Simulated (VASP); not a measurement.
# GaN, deformation potentials: which settings are enough?

GaN, P6_3mc (no. 186), 4 atoms in the cell. PBE, strained cells; PAW potentials Ga_d, N (PBE set). VASP 6.6.1.

Wanted: gap against ln V within 0.1 eV.

The series start from Relative volume step: 0.02; Cutoff (eV): 500; k-point spacing (1/Å): 0.3. Each series keeps the choices made before it, and each single choice may use up half of a tolerance. Times cover all steps of a run.

## Relative volume step

| Relative volume step | Gap against ln V (eV) | Time (s) |
|---|---|---|
| 0.06 | -6.68 | 48 |
| 0.02 | -6.71 | 45 |
| 0.01 (reference) | -6.71 | 44 |

Chosen: 0.06, the loosest value from which every tighter one stays within half of the tolerance.

## Cutoff (eV)

| Cutoff (eV) | Gap against ln V (eV) | Time (s) |
|---|---|---|
| 300 | -6.75 | 42 |
| 500 | -6.68 | 48 |
| 640 (reference) | -6.68 | 56 |

Chosen: 500.

## k-point spacing (1/Å)

| k-point spacing (1/Å) | Gap against ln V (eV) | Time (s) |
|---|---|---|
| 0.7 | -6.70 | 38 |
| 0.3 | -6.68 | 48 |
| 0.2 (reference) | -6.68 | 64 |

Chosen: 0.7.

## All choices together

| Input | Gap against ln V (eV) | Time (s) |
|---|---|---|
| quick settings (naive) | -5.88 | 38 |
| chosen settings | -6.70 | 38 |
| reference settings throughout | -6.70 | 72 |

The tolerance is met.

## The input

INCAR.step1:
```
SYSTEM = GaN
PREC = Accurate ; ENCUT = 600
EDIFF = 1E-7 ; ISMEAR = 0
SIGMA = 0.05 ; ALGO = Normal
LREAL = .False. ; LASPH = .True.
NELM = 100 ; LWAVE = .False.
LCHARG = .False. ; IBRION = 2
NSW = 30 ; ISIF = 3
EDIFFG = -0.005 ; KPAR = 4
```

INCAR.step2, as INCAR.step1 but for:
```
- ENCUT = 600
- EDIFF = 1E-7
- NSW = 30
- ISIF = 3
+ ENCUT = 500
+ EDIFF = 1E-6
+ NSW = 15
```

KPOINTS.step1:
```
k-points
0
Gamma
  8 8 5
```

KPOINTS.step2:
```
Automatic mesh
0
Gamma
  4 4 2
  0 0 0
```

POSCAR.step1:
```
GaN
1.0
    3.1800000000      0.0000000000      0.0000000000
   -1.5900000000      2.7539607800      0.0000000000
    0.0000000000      0.0000000000      5.1660000000
Ga N
2 2
Direct
    0.6666666700      0.3333333300      0.5000000000
    0.3333333300      0.6666666700      0.0000000000
    0.6666666700      0.3333333300      0.8750000000
    0.3333333300      0.6666666700      0.3750000000
```

POSCAR.step2:
```
GaN
1.0
    3.2180597475      0.0000000000      0.0000000000
   -1.6090298737      2.7869214880      0.0000000000
    0.0000000000      0.0000000000      5.2433446359
Ga N
2 2
Direct
    0.6666666700      0.3333333300      0.4991514670
    0.3333333300      0.6666666700      0.9991514670
    0.6666666700      0.3333333300      0.8758485330
    0.3333333300      0.6666666700      0.3758485330
```

POSCAR.step3:
```
GaN
1.0
    3.2811749818      0.0000000000      0.0000000000
   -1.6405874909      2.8415808843      0.0000000000
    0.0000000000      0.0000000000      5.3461814231
Ga N
2 2
Direct
    0.6666666700      0.3333333300      0.4991514670
    0.3333333300      0.6666666700      0.9991514670
    0.6666666700      0.3333333300      0.8758485330
    0.3333333300      0.6666666700      0.3758485330
```

POSCAR.step4:
```
GaN
1.0
    3.1523666256      0.0000000000      0.0000000000
   -1.5761833128      2.7300295758      0.0000000000
    0.0000000000      0.0000000000      5.1363075685
Ga N
2 2
Direct
    0.6666666700      0.3333333300      0.4991514670
    0.3333333300      0.6666666700      0.9991514670
    0.6666666700      0.3333333300      0.8758485330
    0.3333333300      0.6666666700      0.3758485330
```

Commands (each step's output is kept before the next begins):
```
cat potpaw_PBE.64/Ga_d/POTCAR potpaw_PBE.64/N/POTCAR > POTCAR
cp INCAR.step1 INCAR
cp KPOINTS.step1 KPOINTS
cp POSCAR.step1 POSCAR
mpirun -np 8 vasp_std > vasp.out
rm WAVECAR CHG
cp INCAR.step2 INCAR
cp KPOINTS.step2 KPOINTS
cp POSCAR.step2 POSCAR
mpirun -np 8 vasp_std > vasp.out
rm WAVECAR CHG
cp POSCAR.step3 POSCAR
mpirun -np 8 vasp_std > vasp.out
rm WAVECAR CHG
cp POSCAR.step4 POSCAR
mpirun -np 8 vasp_std > vasp.out
```

The chosen input took VASP 6.6.1 38 s on 8 cores (AMD EPYC 9R45 (Zen 5)), a shared host.
